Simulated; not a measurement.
## Al3BC3 — coordination and ²⁷Al quadrupole coupling

Cell: a Materials Project structure (computed, not necessarily an observed phase), ions relaxed with PBE at fixed cell.

Space group P6_3/mmc (No. 194); a = 3.4275, c = 15.8877 Å, γ = 120.00°.

```csv
site,Wyckoff,site symmetry,x,y,z
Al1,2b,-6m2,0.0000,0.0000,0.2500
Al3,4f,3m.,0.3333,0.6667,0.1221
B,2a,-3m.,0.0000,0.0000,0.0000
C9,2c,-6m2,0.3333,0.6667,0.2500
C11,4e,3m.,0.0000,0.0000,0.0908
```

One atom of each set is listed.

All values are calculated (DFT, r2SCAN, plane waves and PAW, scalar-relativistic, 500 eV cutoff, Γ-centred 9×9×2 k-points, Fermi–Dirac smearing 0.02 eV), not measured.

Q(²⁷Al) = 146.6 mb.

Q: Order the Al environments from the weakest to the strongest quadrupole coupling.
A. Al1: 3 C at 1.98 Å; also 2 C at 2.53 Å
B. Al3: 4 C at 2.03–2.04 Å

A: B (2.25 MHz, η = 0.00), A (26.5 MHz, η = 0.00).

An axis of threefold or higher order runs through Al3 and Al1, so V_zz lies along it and η is zero. Like point charges on the first shell alone (each adding as 1/d³) would give the same order.

With these PAW files V_zz is typically within 2 to 3 % of all-electron values, but misses above 10 % occur on Al.

The run behind this (14 atoms in its input) took 26 s on one thread of Arm Neoverse V2. The command was `dft run input.yaml --threads 1 --pin off --max-ram 2560MiB --backend cpu --events-out ev --progress --plain --runs-dir out`. The host was shared with other jobs. The program was a development build.
